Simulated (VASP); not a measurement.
# HfO₂: relaxed cell and band gap, by functional

HfO₂, Fm-3m (no. 225), 3 atoms in the cell.

| Functional | Volume (Å³/atom) | Change from the starting volume (fraction) | Gap, path and mesh (eV) | Time (s) |
|---|---|---|---|---|
| XC = MS2, XC1_P1 = 0.25 | 10.35 | -0.071 | 3.91 | 211 |
| XC = MS2, XC1_P1 = 0.35 | 10.46 | -0.062 | 3.95 | 238 |
| XC = MS2, XC1_P1 = 0.504 | 10.56 | -0.053 | 4.00 | 208 |
| XC = MS2, XC1_P1 = 0.7 | 10.64 | -0.045 | 4.04 | 201 |
| XC = MS2, XC1_P1 = 0.9 | 10.70 | -0.041 | 4.06 | 203 |

Limits: Spin-orbit coupling is left out, and with elements this heavy it changes the gap.

## Input of the first row

INCAR.step1:
```
PREC = Accurate
ENCUT = 600
EDIFF = 1E-5
ISMEAR = 0
SIGMA = 0.02
LREAL = False
LASPH = True
GGA_COMPAT = False
ALGO = Normal
NELM = 150
ISIF = 2
LWAVE = True
LCHARG = False
GGA = PE
KPAR = 4
```

INCAR.step2:
```
PREC = Accurate
ENCUT = 600
EDIFF = 1E-7
ISMEAR = 0
SIGMA = 0.02
LREAL = False
LASPH = True
GGA_COMPAT = False
ALGO = Normal
NELM = 150
ISIF = 3
LWAVE = False
LCHARG = False
XC = MS2
XC1_P1 = 0.25
LMIXTAU = True
IBRION = 2
EDIFFG = -0.005
NSW = 60
ISTART = 1
KPAR = 4
```

INCAR.step3, as INCAR.step2 but for:
```
- NSW = 60
- ISTART = 1
+ NSW = 40
```

INCAR.step4, as INCAR.step3 but for:
```
- ISIF = 3
- IBRION = 2
- EDIFFG = -0.005
- NSW = 40
+ ISIF = 2
+ NBANDS = 18
```

KPOINTS:
```
k-points
0
Gamma
  7 7 7
```

KPOINTS_OPT:
```
path GXWKGLUWLK,UX
8
line-mode
reciprocal
 0.0000000000  0.0000000000  0.0000000000  G
 0.5000000000  0.0000000000  0.5000000000  X

 0.5000000000  0.0000000000  0.5000000000  X
 0.5000000000  0.2500000000  0.7500000000  W

 0.5000000000  0.2500000000  0.7500000000  W
 0.3750000000  0.3750000000  0.7500000000  K

 0.3750000000  0.3750000000  0.7500000000  K
 0.0000000000  0.0000000000  0.0000000000  G

 0.0000000000  0.0000000000  0.0000000000  G
 0.5000000000  0.5000000000  0.5000000000  L

 0.5000000000  0.5000000000  0.5000000000  L
 0.6250000000  0.2500000000  0.6250000000  U

 0.6250000000  0.2500000000  0.6250000000  U
 0.5000000000  0.2500000000  0.7500000000  W

 0.5000000000  0.2500000000  0.7500000000  W
 0.5000000000  0.5000000000  0.5000000000  L

 0.5000000000  0.5000000000  0.5000000000  L
 0.3750000000  0.3750000000  0.7500000000  K

 0.6250000000  0.2500000000  0.6250000000  U
 0.5000000000  0.0000000000  0.5000000000  X
```

POSCAR.step1:
```
HfO2
1.0
    0.0000000000      2.5575000000      2.5575000000
    2.5575000000      0.0000000000      2.5575000000
    2.5575000000      2.5575000000      0.0000000000
Hf O
1 2
Direct
    0.0000000000      0.0000000000      0.0000000000
    0.7500000000      0.7500000000      0.7500000000
    0.2500000000      0.2500000000      0.2500000000
```

Commands (each step's output is kept before the next begins):
```
cat potpaw_PBE.64/Hf_pv/POTCAR potpaw_PBE.64/O/POTCAR > POTCAR
cp INCAR.step1 INCAR
cp POSCAR.step1 POSCAR
mpirun -np 4 vasp_std > vasp.out
cp INCAR.step2 INCAR
mpirun -np 4 vasp_std > vasp.out
cp CONTCAR POSCAR
rm WAVECAR CHG
cp INCAR.step3 INCAR
mpirun -np 4 vasp_std > vasp.out
cp CONTCAR POSCAR
rm WAVECAR CHG
cp INCAR.step4 INCAR
mpirun -np 4 vasp_std > vasp.out
```

Changes of the last row against the first:
```
(steps 2 and 3 and 4)
- XC1_P1 = 0.25
+ XC1_P1 = 0.9
```

VASP 6.6.1 took 211 s on 4 cores (Intel Xeon Platinum 8375C @ 2.90GHz (Ice Lake)), a shared host.
